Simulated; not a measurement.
Is this structure of CuPt3 stable?

Atoms and cell were relaxed at zero pressure (7.0 % in volume from the start). The relaxed cell:

```
Pt Cu
1.0
     3.89761    0.00000    0.00000
     0.00000    3.89761    0.00000
     0.00000    0.00000    3.89761
Pt Cu
3 1
Direct
  0.00000 0.50000 0.50000
  0.50000 0.00000 0.50000
  0.50000 0.50000 0.00000
  0.00000 0.00000 0.00000
```

Space group Pm-3m (No. 221); conventional cell a = 3.898 Å, b = 3.898 Å, c = 3.898 Å, α = 90.00°, β = 90.00°, γ = 90.00°.

Method: PBE, PAW datasets, plane waves to 420 eV, 9×9×9 Γ-centred mesh, fermi-dirac occupations of width 0.105 eV. Spin: none; no U, no spin-orbit coupling.

Task: Where does it lie against the elements?

Result: -0.111 eV an atom at 0 K against the elements' lowest computed crystals and the free molecules of gases, with no empirical correction.

Task: Does it lie on the convex hull?

Result: Among the phases that we computed and relaxed alike, the lowest mixture with other formulas is 33 % CuPt + 67 % CuPt₇ (shares of atoms). The cell lies 10 meV an atom below it, too near to call.

The start was: a known structure type with other elements put in, at an estimated volume. An invented cell need not be a known compound.

Caveats: differences under 20 meV an atom lie within the error of meshes and cutoff; no moments were allowed, so a magnetic state may lie lower; the relaxation keeps the start's symmetry, so a distorted cell may lie lower; no spin-orbit coupling, which can move compounds of heavy elements by tens of meV.

The run behind this (4 atoms in its input) needed 26 s of wall time on 2 threads of Arm Neoverse V1, with a peak memory of 0.4 GiB. Launch command: `dft run input.yaml --threads 2 --pin off --max-ram 2560MiB --backend cpu --events-out ev --progress --plain --runs-dir out`. The host was shared with other jobs. The program was a development build.
